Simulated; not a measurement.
Computed with an electronic-structure code, DFT PBE, scalar-relativistic, plane waves, PAW. All cells share a 420 eV cutoff and Γ-centred k meshes spaced at most about 0.3 Å⁻¹ (about 0.25 or finer for metals, 2π included). No spin polarisation.

Temperature and zero-point effects are left out.

Two relaxed structures of RbTe2P3:

A.

```yaml
crystal:
  lattice:
    - [4.45289, 0.00000, 0.00000]
    - [-2.22645, 3.85632, 0.00000]
    - [0.00000, 0.00000, 10.54196]
  atoms:
    - { symbol: Rb, position: [0.00000, 0.00000, 0.40908] }
    - { symbol: Te, position: [0.33333, 0.66667, 0.16885] }
    - { symbol: Te, position: [0.33333, 0.66667, 0.68541] }
    - { symbol: P, position: [0.66667, 0.33333, 0.75030] }
    - { symbol: P, position: [0.66667, 0.33333, 0.95531] }
    - { symbol: P, position: [0.00000, 0.00000, 0.03105] }
```

B.

```yaml
crystal:
  lattice:
    - [2.43451, 1.40557, 9.06537]
    - [-2.43451, 1.40557, 9.06537]
    - [0.00000, -2.81113, 9.06537]
  atoms:
    - { symbol: Rb, position: [0.00000, 0.00000, 0.00000] }
    - { symbol: Te, position: [0.57443, 0.57443, 0.57443] }
    - { symbol: Te, position: [0.42557, 0.42557, 0.42557] }
    - { symbol: P, position: [0.00000, 0.50000, 0.00000] }
    - { symbol: P, position: [0.50000, 0.00000, 0.00000] }
    - { symbol: P, position: [0.00000, 0.00000, 0.50000] }
```

Question: Which would you expect to be lower, and how large is the difference?

Answer: A is lower, by 270 meV/atom. A has space group P3m1 (No. 156), 30.2 Å³/atom and no gap on its mesh; B has space group R-3m (No. 166), 31.0 Å³/atom and no gap. The shortest distance is 2.16 Å (P–P) in A and 2.43 Å (P–P) in B. A holds P–P pairs (shortest 2.16 Å); B holds P–P nets (shortest 2.43 Å). Even the lower one lies +0.10 eV/atom against the reference forms of the elements (uncorrected), so neither is stable at this level. In A, Rb has 3 Te at 3.61 Å, 3 Te at 3.89 Å, 1 P at 3.99 Å, 3 P at 4.42 Å and 6 Rb at 4.45 Å; Te on its first site has 3 P at 2.95 Å, 3 P at 3.42 Å and 3 Rb at 3.61 Å; P on its first site has 1 P at 2.16 Å, 3 Te at 2.66 Å, 3 P at 3.92 Å and 3 Rb at 4.42 Å; 3 more sites not described. In B, Rb is surrounded by 6 Te at 3.77 Å; Te has 6 P at 3.17 Å and 3 Rb at 3.77 Å; P has 4 P at 2.43 Å and 4 Te at 3.17 Å. Both come from invented guesses.

These runs have no spin–orbit coupling, which can matter for Te. Cells relaxed within their symmetry can be saddle points.
